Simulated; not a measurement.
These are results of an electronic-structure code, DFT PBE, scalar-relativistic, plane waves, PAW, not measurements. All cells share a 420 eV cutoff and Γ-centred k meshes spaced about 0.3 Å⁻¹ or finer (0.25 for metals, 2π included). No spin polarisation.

Temperature and zero-point effects are left out.

Two relaxed structures of Be₃Se₄:

A.

```cif
data_structure
_symmetry_space_group_name_H-M 'Pmn2_1'
_symmetry_Int_Tables_number 31
_cell_length_a 7.0894
_cell_length_b 6.7635
_cell_length_c 6.3790
_cell_angle_alpha 90.000
_cell_angle_beta 90.000
_cell_angle_gamma 90.000
_cell_volume 305.87
loop_
_atom_site_label
_atom_site_type_symbol
_atom_site_symmetry_multiplicity
_atom_site_Wyckoff_symbol
_atom_site_fract_x
_atom_site_fract_y
_atom_site_fract_z
_atom_site_occupancy
Be1 Be 2 a 0.00000 0.14507 0.53998 1
Be2 Be 4 b 0.74760 0.32595 0.99548 1
Se1 Se 2 a 0.00000 0.84782 0.42058 1
Se2 Se 4 b 0.82640 0.37214 0.34818 1
Se3 Se 2 a 0.50000 0.80757 0.37211 1
```

B.

```cif
data_structure
_symmetry_space_group_name_H-M 'P-43m'
_symmetry_Int_Tables_number 215
_cell_length_a 5.1142
_cell_length_b 5.1142
_cell_length_c 5.1142
_cell_angle_alpha 90.000
_cell_angle_beta 90.000
_cell_angle_gamma 90.000
_cell_volume 133.76
loop_
_atom_site_label
_atom_site_type_symbol
_atom_site_symmetry_multiplicity
_atom_site_Wyckoff_symbol
_atom_site_fract_x
_atom_site_fract_y
_atom_site_fract_z
_atom_site_occupancy
Be1 Be 3 c 0.50000 0.00000 0.50000 1
Se1 Se 4 e 0.75020 0.75020 0.24980 1
```

Question: Which is lower in energy, and by how much?

Answer: A is lower, by 68 meV/atom. A has space group Pmn2_1 (No. 31), 21.8 Å³/atom and a gap of 1.13 eV on its mesh; B has space group P-43m (No. 215), 19.1 Å³/atom and no gap. Counting Se atoms around Be (those within 1.25 times the shortest such distance or 1.15 times the sum of covalent radii), A and B both have Be 4. A holds Se–Se pairs (shortest 2.46 Å); in B the shortest Se–Se distance is 3.61 Å. The lower one is the more open, so pressure narrows the difference. Both come from trial cells of a structure search.

Kohn–Sham gaps at this level usually fall short of measured ones. With atoms moved at random, A came back. B had no clear such test and can be a saddle point.

Wall times, where recorded: PBE cell relaxation (2 runs, 7 to 14 atoms), 18 to 96 s each on one thread; PBE phonon run, 9.1 min on 3 threads. They ran on Intel Xeon 6975P-C (Granite Rapids). Launch command of the longest: `dft run input.yaml --threads 3 --pin off --max-ram 7680MiB --backend cpu --events-out ev --progress --plain --runs-dir out`. This isn't a like-for-like benchmark. The hosts were shared with other jobs. The program was a development build.
